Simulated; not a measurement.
Energy ranking of BaAl2B4 structures

Method: DFT PBE, scalar-relativistic, plane waves, PAW. All cells share a 420 eV cutoff and Γ-centred k meshes spaced at most about 0.3 Å⁻¹ (about 0.25 or finer for metals, 2π included). No spin polarisation.

The zero of energy is the elements' standard structures at the same level; no fitted shifts are applied.

All energies are static (0 K, no zero-point motion). The comparison covers the computed candidates alone. For metals, differences of a few meV/atom aren't resolved.

Invented guesses were relaxed alike, and ends that match in structure were merged. ΔE counts from the first row. Coordination counts B atoms around Al and Ba (those within 1.25 times the shortest such distance or 1.15 times the sum of covalent radii, 1.27 where that leaves under three). The ends were matched against large subsets of the Crystallography Open Database and the Materials Project, so a missing match doesn't prove that a structure is unreported.

| # | reached from | type and space group | atoms | Å³/atom | coordination | ΔE (meV/atom) | gap on mesh (eV) | in databases |
| --- | --- | --- | --- | --- | --- | --- | --- | --- |
| 1 | random cell | P6/mmm (No. 191) | 7 | 12.9 | Ba 12, Al 6 | 0 | 0.00 | no match |
| 2 | K4HgAs2 type (R-3m) | R-3m (No. 166) | 7 | 12.5 | Ba 12, Al 6 | 5 | 0.00 | no match |
| 3 | PrRe4Si2 type (Cmmm) | Cmmm (No. 65) | 7 | 15.0 | Ba 6, Al 5 | 125 | 0.00 | no match |

The first two are tied within the noise. The first: Space group P6/mmm (No. 191), hexagonal, a = 3.181 Å, c = 10.303 Å. Ba is surrounded by 12 B at 3.09 Å and 6 Ba at 3.18 Å; Al has 6 B at 2.30 Å and 1 Al at 2.57 Å; B is surrounded by 3 B at 1.84 Å, 3 Al at 2.30 Å and 3 Ba at 3.09 Å. Its energy over the elements is +0.05 eV/atom. The separate elements lie lower, so it is unstable against them. An observed structure of this formula, if there is one, may be missing.

```xyz
7
Lattice="3.1811 0.0000 0.0000 -1.5906 2.7549 0.0000 0.0000 0.0000 10.3029" Properties=species:S:1:pos:R:3 pbc="T T T"
Ba    0.0000    0.0000    0.0000
Al    0.0000    0.0000    6.4379
Al    0.0000    0.0000    3.8650
B     0.0000    1.8366    7.8191
B     1.5906    0.9183    7.8191
B     1.5906    0.9183    2.4838
B     0.0000    1.8366    2.4838
```

The second: Space group R-3m (No. 166), trigonal, a = 3.138 Å, c = 30.678 Å. Around Ba lie 12 B at 3.10–3.11 Å and 6 Ba at 3.14 Å; Al is surrounded by 6 B at 2.32–2.33 Å; around B on its first site lie 3 B at 1.81 Å, 3 Al at 2.33 Å and 3 Ba at 3.10 Å; B on its second site has 3 B at 1.81 Å, 3 Al at 2.32 Å and 3 Ba at 3.11 Å. Counting B atoms around Al and Ba, the first and the second both have Ba 12, Al 6. The first and the second both hold B–B nets. Cells relaxed within their symmetry can be saddle points.
